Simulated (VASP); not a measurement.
# YN in VASP: one cell, several levels of theory, part 2 of 2

VASP 6.6.1, plane waves, PAW. Earlier steps stand in the parts before.

**3. Single point with r2SCAN**

Input file INCAR:

```
ENCUT = 520.000000
SIGMA = 0.010000
EDIFF = 1.00e-07
ALGO = Normal
METAGGA = R2SCAN
PREC = Accurate
IBRION = -1
ISIF = 2
ISMEAR = 0
NBANDS = 15
NELM = 120
NSW = 0
LASPH = .TRUE.
LCHARG = .FALSE.
LWAVE = .FALSE.
LREAL = .FALSE.
```

Input file KPOINTS:

```
KPOINTS created by Atomic Simulation Environment
0
Gamma
10 10 10
0 0 0
```

Input file KPOINTS_OPT:

```
special points
7
Reciprocal
0.0000000000 0.0000000000 0.0000000000 1
0.5000000000 0.0000000000 0.5000000000 1
0.6250000000 0.2500000000 0.6250000000 1
0.3750000000 0.3750000000 0.7500000000 1
0.5000000000 0.5000000000 0.5000000000 1
0.5000000000 0.2500000000 0.7500000000 1
0.0000000000 0.5000000000 0.5000000000 1
```

Input file POSCAR:

```
Y  N
 1.0000000000000000
    -0.0238522044000000    2.4486764196999999    2.4486764196999999
     2.4486764196999999   -0.0238522044000000    2.4486764196999999
     2.4486764196999999    2.4486764196999999   -0.0238522044000000
 Y   N
   1   1
Cartesian
  0.0000000000000000  0.0000000000000000  0.0000000000000000
  2.4367503175000000  2.4367503175000000  2.4367503175000000
```

Command:

```console
mpirun -np 1 vasp_std
```

Printed to the terminal (iteration lines stand in OSZICAR):

```text
POSCAR found type information on POSCAR Y N
 POSCAR found :  2 types and       2 ions
 -----------------------------------------------------------------------------
|                                                                             |
|                                                                             |
|     You enforced a specific xc type in the INCAR file but a different       |
|     I HOPE YOU KNOW WHAT YOU ARE DOING!                                     |
|                                                                             |
 -----------------------------------------------------------------------------

 LDA part: xc-table for (None), standard interpolation
 POSCAR, INCAR and KPOINTS ok, starting setup
 FFT: planning ... GRIDC
 FFT: planning ... GRID_SOFT
 FFT: planning ... GRID
 WAVECAR not read
 entering main loop
 Start KPOINTS_OPT (optional k-point list driver)
k-point batch [1-7\7]
```

OSZICAR:

```text
N       E                     dE             d eps       ncg     rms          rms(c)
DAV:   1     0.342506110332E+02    0.34251E+02   -0.84791E+03  3480   0.109E+03
DAV:   2    -0.385623110979E+02   -0.72813E+02   -0.66593E+02  4737   0.236E+02
DAV:   3    -0.416062496562E+02   -0.30439E+01   -0.30176E+01  4585   0.409E+01
DAV:   4    -0.416598926931E+02   -0.53643E-01   -0.53635E-01  3943   0.533E+00
DAV:   5    -0.416605453958E+02   -0.65270E-03   -0.65270E-03  4377   0.490E-01    0.310E+01
DAV:   6    -0.332383550738E+02    0.84222E+01   -0.61660E+00  4229   0.223E+01    0.308E+01
DAV:   7    -0.334154808886E+02   -0.17713E+00   -0.40937E-01  4180   0.567E+00    0.205E+01
DAV:   8    -0.334390951107E+02   -0.23614E-01   -0.13931E-01  4931   0.341E+00    0.275E+00
DAV:   9    -0.334354690503E+02    0.36261E-02   -0.18475E-02  4166   0.109E+00    0.827E-01
DAV:  10    -0.334354150139E+02    0.54036E-04   -0.12886E-03  4180   0.405E-01    0.249E-01
DAV:  11    -0.334354565370E+02   -0.41523E-04   -0.18695E-04  4208   0.140E-01    0.774E-02
DAV:  12    -0.334354529459E+02    0.35911E-05   -0.37386E-05  4313   0.659E-02    0.311E-02
DAV:  13    -0.334354544507E+02   -0.15048E-05   -0.52836E-06  4075   0.219E-02    0.815E-03
DAV:  14    -0.334354543924E+02    0.58344E-07   -0.24237E-07  4530   0.407E-03
   1 F= -.33435454E+02 E0= -.33435454E+02  d E =0.000000E+00
       N       E                     dE             ncg
DAV:   1     0.275665568008E+04   -0.47955E+04      210
DAV:   2     0.228150610810E+04   -0.47515E+03      287
DAV:   3     0.226396793007E+04   -0.17538E+02      266
DAV:   4     0.226362183497E+04   -0.34610E+00      232
DAV:   5     0.226361935622E+04   -0.24787E-02      273
DAV:   6     0.226361932540E+04   -0.30816E-04      246
DAV:   7     0.226361932503E+04   -0.37605E-06      273
DAV:   8     0.226361932502E+04   -0.47539E-08      182
```

From OUTCAR:

```text
k-points           NKPTS =    116   k-points in BZ     NKDIM =    116   number of bands    NBANDS=     15

   NELECT =      16.0000    total number of electrons

   dimension x,y,z NGX =    28 NGY =   28 NGZ =   28
   dimension x,y,z NGXF=    56 NGYF=   56 NGZF=   56

  energy-cutoff  :      520.00
  volume of cell :       29.79
      direct lattice vectors                 reciprocal lattice vectors
    -0.023852204  2.448676420  2.448676420    -0.201232399  0.203211857  0.203211857
     2.448676420 -0.023852204  2.448676420     0.203211857 -0.201232399  0.203211857
     2.448676420  2.448676420 -0.023852204     0.203211857  0.203211857 -0.201232399

 k-points in reciprocal lattice and weights: KPOINTS created by Atomic Simulation Env
   0.00000000  0.00000000  0.00000000       0.001
   0.10000000 -0.00000000 -0.00000000       0.006
   0.20000000 -0.00000000 -0.00000000       0.006
   0.30000000 -0.00000000  0.00000000       0.006
   0.40000000 -0.00000000 -0.00000000       0.006
   0.50000000  0.00000000  0.00000000       0.003
   0.10000000  0.10000000 -0.00000000       0.006
   0.20000000  0.10000000 -0.00000000       0.012
[... 108 more k-points ...]

 E-fermi :   4.1700

 k-point     1 :       0.0000    0.0000    0.0000
  band No.  band energies     occupation
      1     -38.3554      2.00000
      2     -17.3556      2.00000
      3     -17.3556      2.00000
      4     -17.3516      2.00000
      5      -9.7062      2.00000
      6       3.8832      2.00000
      7       3.8832      2.00000
      8       3.9484      2.00000
      9       7.3890      0.00000
     10       7.3890      0.00000
     11       7.5626      0.00000
     12       8.6046      0.00000
     13       9.4275      0.00000
     14       9.4275      0.00000
     15      15.4688      0.00000

 k-point     2 :       0.1000   -0.0000   -0.0000
  band No.  band energies     occupation
      1     -38.3449      2.00000
      2     -17.4727      2.00000
      3     -17.3620      2.00000
      4     -17.3597      2.00000
      5      -9.5405      2.00000
      6       3.2916      2.00000
      7       3.5505      2.00000
      8       3.6193      2.00000
      9       7.5007      0.00000
     10       7.6353      0.00000
     11       7.7952      0.00000
     12       9.1582      0.00000
     13       9.9254      0.00000
     14       9.9265      0.00000
     15      16.0897      0.00000

 k-point     3 :       0.2000   -0.0000   -0.0000
  band No.  band energies     occupation
      1     -38.3174      2.00000
      2     -17.7626      2.00000
      3     -17.3796      2.00000
      4     -17.3787      2.00000
      5      -9.1182      2.00000
      6       2.1135      2.00000
      7       2.8661      2.00000
      8       2.9518      2.00000
      9       7.7657      0.00000
     10       8.2826      0.00000
     11       8.4331      0.00000
     12      10.3701      0.00000
     13      11.1308      0.00000
     14      11.1383      0.00000
     15      17.5452      0.00000

 k-point     4 :       0.3000   -0.0000    0.0000
  band No.  band energies     occupation
      1     -38.2831      2.00000
      2     -18.0919      2.00000
      3     -17.4039      2.00000
      4     -17.3991      2.00000
      5      -8.6074      2.00000
      6       0.9838      2.00000
      7       2.2189      2.00000
      8       2.3190      2.00000
      9       8.3354      0.00000
     10       9.1976      0.00000
     11       9.3559      0.00000
     12      11.4567      0.00000
     13      12.5755      0.00000
     14      12.5932      0.00000
     15      18.3750      0.00000

 k-point     5 :       0.4000   -0.0000   -0.0000
  band No.  band energies     occupation
      1     -38.2552      2.00000
      2     -18.3396      2.00000
      3     -17.4234      2.00000
      4     -17.4154      2.00000
      5      -8.1930      2.00000
      6       0.1895      2.00000
      7       1.7857      2.00000
      8       1.8952      2.00000
      9       9.2500      0.00000
     10      10.1301      0.00000
     11      10.3038      0.00000
     12      11.6402      0.00000
     13      13.8696      0.00000
     14      13.8958      0.00000
     15      18.2368      0.00000

 k-point     6 :       0.5000    0.0000    0.0000
  band No.  band energies     occupation
      1     -38.2445      2.00000
      2     -18.4304      2.00000
      3     -17.4308      2.00000
      4     -17.4217      2.00000
      5      -8.0321      2.00000
      6      -0.0982      2.00000
      7       1.6353      2.00000
      8       1.7478      2.00000
      9      10.0141      0.00000
     10      10.5672      0.00000
     11      10.7737      0.00000
     12      11.1260      0.00000
     13      14.4874      0.00000
     14      14.5194      0.00000
     15      18.1280      0.00000

 k-point     7 :       0.1000    0.1000   -0.0000
  band No.  band energies     occupation
      1     -38.3412      2.00000
      2     -17.4693      2.00000
      3     -17.3855      2.00000
      4     -17.3818      2.00000
      5      -9.4991      2.00000
      6       2.8594      2.00000
      7       3.6958      2.00000
      8       3.7453      2.00000
      9       7.0128      0.00000
     10       7.9963      0.00000
     11       8.1061      0.00000
     12       8.9860      0.00000
     13       9.5611      0.00000
     14      10.7397      0.00000
     15      16.3038      0.00000

 k-point     8 :       0.2000    0.1000   -0.0000
  band No.  band energies     occupation
      1     -38.3192      2.00000
      2     -17.6827      2.00000
      3     -17.4124      2.00000
      4     -17.3965      2.00000
      5      -9.2017      2.00000
      6       2.0272      2.00000
      7       3.1821      2.00000
      8       3.3662      2.00000
      9       6.9288      0.00000
     10       8.5809      0.00000
     11       8.7808      0.00000
     12       9.6902      0.00000
     13      10.1767      0.00000
     14      12.0353      0.00000
     15      17.5036      0.00000

 k-point     9 :       0.3000    0.1000    0.0000
  band No.  band energies     occupation
      1     -38.2872      2.00000
      2     -17.9846      2.00000
      3     -17.4403      2.00000
      4     -17.4162      2.00000
      5      -8.7763      2.00000
      6       1.2044      2.00000
      7       2.4233      2.00000
      8       2.7583      2.00000
      9       7.3288      0.00000
     10       9.3555      0.00000
     11       9.6660      0.00000
     12      10.8369      0.00000
     13      11.4275      0.00000
     14      13.2819      0.00000
     15      18.5832      0.00000

 k-point    10 :       0.4000    0.1000   -0.0000
  band No.  band energies     occupation
      1     -38.2572      2.00000
      2     -18.2448      2.00000
      3     -17.4563      2.00000
      4     -17.4466      2.00000
      5      -8.3824      2.00000
      6       0.5223      2.00000
      7       1.9044      2.00000
      8       2.2131      2.00000
      9       8.1218      0.00000
     10      10.1938      0.00000
     11      10.5473      0.00000
     12      11.6454      0.00000
     13      12.8636      0.00000
     14      14.1530      0.00000
     15      18.1567      0.00000

 k-point    11 :       0.5000    0.1000    0.0000
  band No.  band energies     occupation
      1     -38.2410      2.00000
      2     -18.3784      2.00000
      3     -17.4808      2.00000
      4     -17.4495      2.00000
      5      -8.1597      2.00000
      6       0.1446      2.00000
      7       1.7302      2.00000
      8       1.8792      2.00000
      9       9.1998      0.00000
     10      10.2754      0.00000
     11      10.8360      0.00000
     12      11.9785      0.00000
     13      14.1146      0.00000
     14      14.5230      0.00000
     15      17.7549      0.00000

 k-point    12 :      -0.4000    0.1000    0.0000
  band No.  band energies     occupation
      1     -38.2448      2.00000
      2     -18.3478      2.00000
      3     -17.4985      2.00000
      4     -17.4287      2.00000
      5      -8.1922      2.00000
      6       0.1983      2.00000
      7       1.7787      2.00000
      8       1.9129      2.00000
      9       9.3572      0.00000
     10      10.1657      0.00000
     11      10.2787      0.00000
     12      12.0368      0.00000
     13      13.9187      0.00000
     14      14.4628      0.00000
     15      17.8491      0.00000

[... the tables of k-points 13 to 116 left out ...]

  Total       -0.4698668     -0.4698668     -0.4698668      0.2307505      0.2307505      0.2307505
  in kB      -25.2674653    -25.2674653    -25.2674653     12.4087913     12.4087913     12.4087913
  external PRESSURE =     -25.2674653 kB  Pullay stress =       0.0000000 kB

 POSITION                                       TOTAL-FORCE (eV/Angst)
 -----------------------------------------------------------------------------------
      0.00000      0.00000      0.00000         0.000000     -0.000000      0.000000
      2.43675      2.43675      2.43675        -0.000000      0.000000     -0.000000
 -----------------------------------------------------------------------------------
    total drift:                                0.000000      0.000000      0.000000

  FREE ENERGIE OF THE ION-ELECTRON SYSTEM (eV)
  ---------------------------------------------------
  free  energy   TOTEN  =       -33.4354543924 eV

  energy  without entropy=      -33.4354543924  energy(sigma->0) =      -33.43545439
```

Hardware: 1 MPI rank of Intel Xeon Platinum 8488C, shared host.

The levels at the points of KPOINTS_OPT are read from vasprun.xml.

Band energies at the special points (eV, zero at the top of v, the last band that the electrons fill by count):

```
point    v−1      v     c   c+1
    Γ  -0.07   0.00  3.44  3.44
    X  -0.49  -0.43  0.58  7.17
    U  -1.67  -1.41  2.85  6.63
    K  -1.67  -1.41  2.85  6.63
    L  -2.35  -2.35  6.14  6.81
    W  -1.61  -1.57  4.36  4.39
```

The r2SCAN gap is 0.58 eV and indirect (Γ to X), with 1.01 eV as the least direct one. The pressure is -2.53 GPa; the forces vanish within 0.01 eV/Å.

**4. What came out**

The summary covers parts 1 to 2.

| level | gap (eV) | pressure (GPa) | unnamed code: gap (eV) | unnamed code: pressure (GPa) |
| --- | --- | --- | --- | --- |
| PBE | 0.18 | -1.60 | 0.18 | -1.45 |
| r2SCAN | 0.58 | -2.53 | 0.56 | -2.55 |

What this shows: The gap runs from 0.18 eV (PBE) to 0.58 eV (r2SCAN). The pressure is highest with PBE (-1.6 GPa) and lowest with r2SCAN (-2.5 GPa), which orders the cells that they would relax to. The two programs agree on the gap within 0.02 eV, far less than the spread between functionals. The two codes have different PAW datasets and cutoffs.

Wall-clock times with 2 atoms in the input: PBE single point, 64 s; r2SCAN single point, 3.3 min. They ran on one MPI rank of Intel Xeon Platinum 8488C. The times give a sense of scale, and aren't a controlled comparison. The machines were shared, so the times are rough.
